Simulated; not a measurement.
input.yaml

```yaml
crystal:
  lattice:
    - [-1.4430609001, 1.4430609001, 1.4430609001]
    - [1.4430609001, -1.4430609001, 1.4430609001]
    - [1.4430609001, 1.4430609001, -1.4430609001]
  atoms:
    - { symbol: Cr, position: [0.0, 0.0, 0.0] }
hamiltonian:
  xc: pbe
  pseudopotentials:
    kind: paw
    paw:
      Cr: "pseudopotentials/Cr.paw"
basis:
  ecutwfc: 420
  fft_grid_basis: typed
kpoints:
  mp_grid: { grid: [25, 25, 25], shift: [0, 0, 0] }
magnetization:
  spin_polarized: false
scf:
  occupations: { method: fermi_dirac, width: 0.1 }
output:
  stress: true
```

Output

```
Engine: dft, x86_64-unknown-linux-gnu
Pseudopotentials: kind: paw
Pseudopotential: Cr, paw, valence charge 14, recommended cutoff 420 eV (normal) 
Functional definition: PBE
  parameter kappa = 0.804
  parameter beta = 0.06672455060314922
  exchange = pbe_x(kappa = kappa, mu = beta*pi^2/3)
  correlation = pbe_c(beta = beta)
Crystal: 1 atoms, lattice volume = 12.020 Å³
Basis set: ecut = 420 eV, 225 PW (Γ)
Bands: 11, of which v1, the nominal top of the filled ones, is band 7 counted from 1 (6 counted from 0)
Symmetry: 48 space group operations
Space group: Im-3m (ITA 229), of the structure as read, at distance tolerance 2.3e-5 Å
k-points: 455 of 15625
Non-local potential: Cr, projectors of the file, l = 0: 3, l = 1: 2, l = 2: 3, l = 3: 1
PAW form: soft (Blöchl's): semilocal exchange-correlation on the pseudo side does not see the compensation charge
PAW one-centre angular grid: Cr, 590 points (default); XC on 64 Gauss nodes
Initial density: superposition of atomic densities (neutral atoms: chi_scale 0, normalization atom), corrected by the library's trained network
Initial wavefunctions: pseudopotential atomic-orbital guess
Functional: x = pbe(κ = 0.804, μ = 0.2195149727645171), c = pbe(β = 0.06672455060314922)
SCF iter   1: F=—  HF=-3377.733242 eV  |F-HF|=—  |Δ(HF+E_count)|=         —  Δρ=1.73e-3  dr2=3.00e-5  ethr=1.77e-3  ⟨swp⟩=4.0  Hψ=24295  notcnv=0
SCF iter   2: F=—  HF=-3377.733581 eV  |F-HF|=—  |Δ(HF+E_count)|=   3.39e-4  Δρ=8.77e-4  dr2=8.00e-6  ethr=2.14e-7  ⟨swp⟩=2.5  Hψ=11969  notcnv=0
SCF iter   3: F=—  HF=-3377.733714 eV  |F-HF|=—  |Δ(HF+E_count)|=   1.33e-4  Δρ=4.11e-4  dr2=1.39e-5  ethr=5.71e-8  ⟨swp⟩=2.0  Hψ=8238  notcnv=0
iter 4 did not close the SCF: its close was put off for the readings that it lacked (scf_convergence_deferred on its scf_iter line)
SCF iter   4: F=-3377.733713 eV  HF=-3377.733713 eV  |F-HF|=2.54e-9  |Δ(HF+E_count)|=   1.54e-6  Δρ=1.99e-5  dr2=9.85e-9  ethr=5.71e-8  ⟨swp⟩=2.2  Hψ=7807  notcnv=0
iter 5 did not close the SCF: its close was put off for the readings that it lacked (scf_convergence_deferred on its scf_iter line)
SCF iter   5: F=-3377.733713 eV  HF=-3377.733713 eV  |F-HF|=8.52e-9  |Δ(HF+E_count)|=   8.91e-9  Δρ=1.21e-5  dr2=1.21e-8  ethr=7.03e-11  ⟨swp⟩=2.0  Hψ=8455  notcnv=0
SCF iter   6: F=-3377.733713 eV  HF=-3377.733713 eV  |F-HF|=8.64e-12  |Δ(HF+E_count)|=   2.13e-9  Δρ=8.71e-7  dr2=4.17e-11  ethr=7.03e-11  ⟨swp⟩=1.9  Hψ=15322  notcnv=0
SCF 1 converged in 6 iterations: F = -3377.733713 eV  dr2 = 4.17e-11
SCF converged after 6 iterations
Free energy (F): -3377.733713 eV
Harris-Foulkes:  -3377.733713 eV  (|F-HF|=8.64e-12)
Internal energy: -3377.708105 eV  (E = F + TS)
E sigma→0 (E₀):  -3377.720909 eV
Entropy (-TS):   -0.025608 eV (-25.608 meV/atom)
Fermi energy:    18.560732 eV
--- Per-component energies (eV) ---
  E_band       = -156.268727
  E_kinetic    = 342.293143
  E_local      = -1209.145480  (includes V_loc(G=0)·N_el)
  E_nonlocal   = 78.079659
  E_hartree    = 524.752123
  E_xc         = -139.869712
  E_vxc        = -178.436448  (∫ρ·V_xc dr)
  E_paw        = -1194.420081  (= ΣΔE_a)
  E_vpaw       = -238.563994  (= ΣTr[D̂ρ^β])
  E_aug_tail   = 0.000397  (compensation charges beyond the density's cutoff)
  E_ewald      = -1779.398155
  E_smearing   = -0.025608  (= −TS)
  E_closure    = 0.000000  (closes the sum)
  Σ components = -3377.733713   (vs F -3377.733713, Δ=0.00e0)
--- Stress (GPa, compression-positive) ---
       -9.304185      -0.000000      -0.000000
        0.000000      -9.304185       0.000000
        0.000000       0.000000      -9.304185
  P = ⅓ Tr σ = -9.3042 GPa (-93.042 kbar)
```

The PBE equation of state behind this needed 6.9 s of wall time on one thread (processor not recorded). The program was a development build.
